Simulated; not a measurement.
Level of theory: DFT PBE, scalar-relativistic, plane waves, PAW. Settings: cutoff 420 eV, Γ-centred meshes spaced at most about 0.3 Å⁻¹, and about 0.25 Å⁻¹ or finer for metals (2π included), Gaussian smearing. No spin polarisation.

These are static total energies at zero pressure.

Two relaxed structures of Ga₂TeO₂:

A.

```yaml
crystal:
  lattice:
    - [-2.01248, 2.01248, 5.42097]
    - [2.01248, -2.01248, 5.42097]
    - [2.01248, 2.01248, -5.42097]
  atoms:
    - { symbol: Ga, position: [0.25000, 0.75000, 0.50000] }
    - { symbol: Ga, position: [0.75000, 0.25000, 0.50000] }
    - { symbol: Te, position: [0.00000, 0.00000, 0.00000] }
    - { symbol: O, position: [0.28956, 0.28956, 0.00000] }
    - { symbol: O, position: [0.71044, 0.71044, 0.00000] }
```

B.

```yaml
crystal:
  lattice:
    - [-1.79566, 1.79566, 6.20595]
    - [1.79566, -1.79566, 6.20595]
    - [1.79566, 1.79566, -6.20595]
  atoms:
    - { symbol: Ga, position: [0.32459, 0.32459, 0.00000] }
    - { symbol: Ga, position: [0.67541, 0.67541, 0.00000] }
    - { symbol: Te, position: [0.00000, 0.00000, 0.00000] }
    - { symbol: O, position: [0.75000, 0.25000, 0.50000] }
    - { symbol: O, position: [0.25000, 0.75000, 0.50000] }
```

Question: Which placement of the atoms is lower in energy, and by how much?

Answer: B is lower, by 0.31 eV/atom. The two share one framework of sites and differ in which element sits where. A has space group I4/mmm (No. 139), 17.6 Å³/atom and no gap on its mesh; B has space group I4/mmm (No. 139), 16.0 Å³/atom and no gap. Counting O or Te atoms around Ga (for each partner element, those within 1.25 times its shortest distance or 1.15 times the sum of covalent radii, where it is the nearest in units of that sum or under 1.3; a plus sign parts groups by distance over the sum of covalent radii), A has Ga 4+4 and B has Ga 4+4+1. Both come from invented guesses. The lowest form computed isn't among them: it has space group P6_3/mmc (No. 194), 18.1 Å³/atom and lies 32 meV/atom below the best shown.

Weakly bound directions are ill-defined at this level, which has no dispersion term (I4/mmm at 17.6 Å³/atom, I4/mmm at 16.0 Å³/atom), and this can change margins and order among such cells. These runs have no spin–orbit coupling, which can matter for Te. Cells relaxed within their symmetry can be saddle points.
